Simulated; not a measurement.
Several faces are cut from this relaxed crystal of LaC₂:

```
La C
1.0
    -1.97539    1.97539    3.28808
     1.97539   -1.97539    3.28808
     1.97539    1.97539   -3.28808
La C
1 2
Direct
  0.00000 0.00000 0.00000
  0.40155 0.40155 0.00000
  0.59845 0.59845 0.00000
```

Miller indices refer to the conventional cell, a = 3.951 Å, b = 3.951 Å, c = 6.576 Å, α = 90.00°, β = 90.00°, γ = 90.00°.

Theory: DFT PBE, scalar-relativistic, plane waves, PAW. Cutoff 420 eV, Γ-centred meshes, Gaussian smearing of 0.10 eV, no spin polarisation.

All atoms of each slab relax at the bulk's in-plane cell, with a dipole correction; γ is the mean of a slab's two faces. Bonds are neighbours within 10 % of the shortest distances in the bulk.

Problem. How do these faces compare: (001), ending in C; (110), ending in LaC2?

Solution. 
| face | planes | thickness (Å) | area (Å²) | cut bonds per Å² | γ as cut (J/m²) | γ relaxed (J/m²) | work function, top (eV) |
| --- | --- | --- | --- | --- | --- | --- | --- |
| (001), ending in C | 12 | 11.2 | 15.61 | 0.128 | 0.85 | 0.79 | 3.94 |
| (110), ending in LaC2 | 4 | 8.4 | 18.37 | 0.218 | 0.61 | 0.55 | 2.38 |

Problem. Which shape does a crystal take in vacuum at zero temperature, if only these faces and their equivalents are allowed (Wulff construction)?

Solution. Shares of the surface area: (001) 26 %, (110) 74 %. Faces that weren't computed or are left out here could take a part.

Faces whose slabs rebuild by over 0.8 Å, distort in their middle or lose their symmetry through the k mesh, and polar cuts of insulators, are left out. Of the terminations computed for a plane the cheapest is shown.

The slabs are thin, so differences under about 0.05 J/m² or 0.1 eV aren't settled, and faces are 1×1 cells, without the reconstructions that some real ones have. Spin-orbit coupling is left out, which matters for the bands of heavy elements.

The count of cut bonds doesn't pick the cheapest face here.

The (110) face is clearly cheaper than (001), although it cuts more bonds per area, and relaxation lowers both energies about equally without touching the order. The kind of bond matters more than the number: (001) severs the short end-on La–C contacts along c, while (110) cuts only the longer side-on ones between La and the C₂ units. Both cuts leave the strong C–C bonds whole. The Wulff shape is accordingly a square prism, elongated along c and bounded mostly by (110) sides.

The work functions differ far more strikingly. On (001) the negatively charged dimers stand upright, with their outer carbon atoms above the La plane, which raises the electrostatic barrier to emission. On (110) La and C₂ share the outermost plane, so electropositive La is exposed and the barrier probably drops for that reason. The cheaper face is thus also the better emitter when clean, but this needn't survive exposure to moisture or oxygen, with which the carbide reacts readily.

Wall-clock times, where recorded: PBE single point (4 runs, 3 to 12 atoms), 3.4 to 27 s each; PBE cell relaxation (2 runs, 3 atoms), 32 to 33 s each; PBE relaxation (2 runs, 12 atoms), 1.8 to 2 min each. They ran on 2 threads of Arm Neoverse V2. Launch command: `dft run input.yaml --threads 2 --pin off --max-ram 5632MiB --backend cpu --events-out ev --progress --plain --runs-dir out`. The times give a sense of scale, and aren't a controlled comparison. The hosts were shared, so the times are rough. The program was a development build.
